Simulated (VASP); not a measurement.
BeSe (strained zincblende): a PBE single-point calculation in VASP

INCAR

```
LELF = .TRUE.
LASPH = .TRUE.
LCHARG = .TRUE.
ISIF = 2
NSW = 0
LWAVE = .FALSE.
IBRION = -1
ENCUT = 520
NBANDS = 11
NELM = 120
GGA = PE
LREAL = .FALSE.
ISMEAR = -1
EDIFF = 1E-7
PREC = Accurate
SIGMA = 0.02
```

KPOINTS

```
KPOINTS created by Atomic Simulation Environment
0
Gamma
8 8 8
0 0 0
```

KPOINTS_OPT

```
special points
6
Reciprocal
0.0000000000 0.0000000000 0.0000000000 1
-0.5000000000 -0.5000000000 0.0000000000 1
-0.3750000000 -0.3750000000 0.2500000000 1
-0.3750000000 0.0000000000 0.3750000000 1
0.0000000000 0.0000000000 0.5000000000 1
-0.5000000000 -0.2500000000 0.2500000000 1
```

POSCAR

```
Be Se
 1.0000000000000000
     0.0000000000000000    2.6326560820000000    2.5401696715000002
     2.6326560820000000    0.0000000000000000    2.5401696715000002
     2.6326560820000000    2.6326560820000000    0.0000000000000000
 Be  Se
   1   1
Cartesian
  0.0000000000000000  0.0000000000000000  0.0000000000000000
  1.3163280410000000  1.3163280410000000  1.2700848357500001
```

VASP ran with the recommended PBE PAW datasets (8 valence electrons in the cell).

Command

```
mpirun -np 1 vasp_std
```

From OUTCAR

```
k-points           NKPTS =     59   k-points in BZ     NKDIM =     59   number of bands    NBANDS=     11

   NELECT =       8.0000    total number of electrons

   dimension x,y,z NGX =    28 NGY =   28 NGZ =   28
   dimension x,y,z NGXF=    56 NGYF=   56 NGZF=   56

  energy-cutoff  :      520.00
  volume of cell :       35.21
      direct lattice vectors                 reciprocal lattice vectors
     0.000000000  2.632656082  2.540169672    -0.189922263  0.189922263  0.196837245
     2.632656082  0.000000000  2.540169672     0.189922263 -0.189922263  0.196837245
     2.632656082  2.632656082  0.000000000     0.189922263  0.189922263 -0.196837245

 k-points in reciprocal lattice and weights: KPOINTS created by Atomic Simulation Env
   0.00000000  0.00000000  0.00000000       0.002
   0.12500000  0.00000000  0.00000000       0.016
   0.25000000  0.00000000  0.00000000       0.016
   0.37500000  0.00000000  0.00000000       0.016
   0.50000000  0.00000000  0.00000000       0.008
   0.12500000  0.12500000  0.00000000       0.004
   0.25000000  0.12500000  0.00000000       0.016
   0.37500000  0.12500000  0.00000000       0.016
   ...

 E-fermi :   3.5802

 k-point     1 :       0.0000    0.0000    0.0000
  band No.  band energies     occupation
      1     -10.5407      2.00000
      2       2.9829      2.00000
      3       2.9829      2.00000
      4       3.1587      2.00000
      5       7.1509      0.00000
      6       8.0162      0.00000
      7       8.0855      0.00000
      8       8.0855      0.00000
      9      14.8868      0.00000
     10      15.0644      0.00000
     11      15.8055      0.00000

 k-point     2 :       0.1250    0.0000    0.0000
  band No.  band energies     occupation
      1     -10.3950      2.00000
      2       1.7672      2.00000
      3       2.7663      2.00000
      4       2.9214      2.00000
      5       7.4728      0.00000
      6       8.3674      0.00000
      7       8.4112      0.00000
      8       9.0399      0.00000
      9      14.2809      0.00000
     10      14.7747      0.00000
     11      15.1193      0.00000

 k-point     3 :       0.2500    0.0000    0.0000
  band No.  band energies     occupation
      1     -10.0004      2.00000
      2      -0.2449      2.00000
      3       2.3378      2.00000
      4       2.5590      2.00000
      5       7.3928      0.00000
      6       8.8824      0.00000
      7       8.9645      0.00000
      8      11.1565      0.00000
      9      14.1428      0.00000
     10      14.2982      0.00000
     11      15.0566      0.00000

 k-point     4 :       0.3750    0.0000    0.0000
  band No.  band energies     occupation
      1      -9.5186      2.00000
      2      -1.8281      2.00000
      3       1.9932      2.00000
      4       2.2700      2.00000
      5       7.2640      0.00000
      6       8.9349      0.00000
      7       9.1852      0.00000
      8      12.6694      0.00000
      9      15.0495      0.00000
     10      15.5275      0.00000
     11      15.5721      0.00000

 k-point     5 :       0.5000    0.0000    0.0000
  band No.  band energies     occupation
      1      -9.2796      2.00000
      2      -2.4482      2.00000
      3       1.8672      2.00000
      4       2.1648      2.00000
      5       7.2108      0.00000
      6       8.8732      0.00000
      7       9.1796      0.00000
      8      12.9638      0.00000
      9      16.2185      0.00000
     10      17.0698      0.00000
     11      17.3765      0.00000

 k-point     6 :       0.1250    0.1250    0.0000
  band No.  band energies     occupation
      1     -10.3364      2.00000
      2       2.0311      2.00000
      3       2.3823      2.00000
      4       2.3823      2.00000
      5       7.4732      0.00000
      6       8.5130      0.00000
      7       8.9976      0.00000
      8       8.9976      0.00000
      9      13.5507      0.00000
     10      15.3997      0.00000
     11      15.7587      0.00000

 k-point     7 :       0.2500    0.1250    0.0000
  band No.  band energies     occupation
      1     -10.0152      2.00000
      2       0.3385      2.00000
      3       1.8990      2.00000
      4       2.2052      2.00000
      5       7.4837      0.00000
      6       8.7906      0.00000
      7       9.7183      0.00000
      8      10.2424      0.00000
      9      13.2743      0.00000
     10      15.4218      0.00000
     11      16.1564      0.00000

 k-point     8 :       0.3750    0.1250    0.0000
  band No.  band energies     occupation
      1      -9.5500      2.00000
      2      -1.3210      2.00000
      3       1.5937      2.00000
      4       1.8215      2.00000
      5       7.5585      0.00000
      6       9.1893      0.00000
      7       9.8432      0.00000
      8      10.9416      0.00000
      9      14.8048      0.00000
     10      16.0281      0.00000
     11      16.4530      0.00000

 k-point     9 :       0.5000    0.1250    0.0000
  band No.  band energies     occupation
      1      -9.2157      2.00000
      2      -2.2271      2.00000
      3       1.4516      2.00000
      4       1.5686      2.00000
      5       7.5788      0.00000
      6       9.2380      0.00000
      7       9.5871      0.00000
      8      12.4198      0.00000
      9      15.0213      0.00000
     10      17.2714      0.00000
     11      17.4082      0.00000

 k-point    10 :      -0.3750    0.1250    0.0000
  band No.  band energies     occupation
      1      -9.3131      2.00000
      2      -1.9923      2.00000
      3       1.2808      2.00000
      4       1.8237      2.00000
      5       7.7379      0.00000
      6       9.2906      0.00000
      7       9.3609      0.00000
      8      12.8367      0.00000
      9      14.9332      0.00000
     10      15.0133      0.00000
     11      17.3826      0.00000

 k-point    11 :      -0.2500    0.1250    0.0000
  band No.  band energies     occupation
      1      -9.7444      2.00000
      2      -0.7612      2.00000
      3       1.4115      2.00000
      4       2.2742      2.00000
      5       7.9611      0.00000
      6       9.0860      0.00000
      7       9.3940      0.00000
      8      11.2834      0.00000
      9      13.3073      0.00000
     10      15.2121      0.00000
     11      16.4303      0.00000

 k-point    12 :      -0.1250    0.1250    0.0000
  band No.  band energies     occupation
      1     -10.1739      2.00000
      2       0.8027      2.00000
      3       2.0003      2.00000
      4       2.7046      2.00000
      5       7.9411      0.00000
      6       8.5643      0.00000
      7       8.8883      0.00000
      8      10.0908      0.00000
      9      13.2040      0.00000
     10      14.3212      0.00000
     11      16.0008      0.00000

 k-point    13 :       0.2500    0.2500    0.0000
  band No.  band energies     occupation
      1      -9.7831      2.00000
      2       0.2771      2.00000
      3       1.3561      2.00000
      4       1.3561      2.00000
      5       6.7419      0.00000
      6       8.7251      0.00000
      7      10.9365      0.00000
      8      10.9365      0.00000
      9      13.2004      0.00000
     10      16.3963      0.00000
     11      17.3138      0.00000

 k-point    14 :       0.3750    0.2500    0.0000
  band No.  band energies     occupation
      1      -9.3902      2.00000
      2      -0.8389      2.00000
      3       0.9031      2.00000
      4       1.0123      2.00000
      5       6.7534      0.00000
      6       8.5470      0.00000
      7      11.2600      0.00000
      8      11.5540      0.00000
      9      15.0487      0.00000
     10      17.3178      0.00000
     11      17.4360      0.00000

 k-point    15 :       0.5000    0.2500    0.0000
  band No.  band energies     occupation
      1      -9.0475      2.00000
      2      -1.6839      2.00000
      3       0.2902      2.00000
      4       0.9809      2.00000
      5       6.9666      0.00000
      6       9.8097      0.00000
      7      11.0703      0.00000
      8      11.3562      0.00000
      9      15.6167      0.00000
     10      17.3783      0.00000
     11      17.7223      0.00000

 k-point    16 :      -0.3750    0.2500    0.0000
  band No.  band energies     occupation
      1      -9.0266      2.00000
      2      -1.7290      2.00000
      3      -0.1202      2.00000
      4       1.2675      2.00000
      5       7.3120      0.00000
      6      10.8450      0.00000
      7      10.8700      0.00000
      8      12.0869      0.00000
      9      13.4026      0.00000
     10      14.8833      0.00000
     11      18.8099      0.00000

 ...

  Total       -0.3879525     -0.3879525      0.1833687      0.0000000      0.0000000      0.0000000
  in kB      -17.6525806    -17.6525806      8.3436275      0.0000000      0.0000000      0.0000000
  external PRESSURE =      -8.9871779 kB  Pullay stress =       0.0000000 kB

 POSITION                                       TOTAL-FORCE (eV/Angst)
 -----------------------------------------------------------------------------------
      0.00000      0.00000      0.00000         0.000000      0.000000     -0.000000
      1.31633      1.31633      1.27008        -0.000000     -0.000000      0.000000
 -----------------------------------------------------------------------------------
    total drift:                                0.000000      0.000000      0.000000

  FREE ENERGIE OF THE ION-ELECTRON SYSTEM (eV)
  ---------------------------------------------------
  free  energy   TOTEN  =        -8.8510876166 eV

  energy  without entropy=       -8.8510876166  energy(sigma->0) =       -8.85108762
```

```yaml
gap_between_bands_v_and_c: 2.43 eV
least_direct_gap: 3.99 eV
pressure: -0.9 GPa
```

Band v is the last that the valence electrons fill when counted band by band, and c is the next.

The run took about 15 s on one core of a shared host (Intel Xeon Platinum 8488C) and held 0.17 GiB at most.
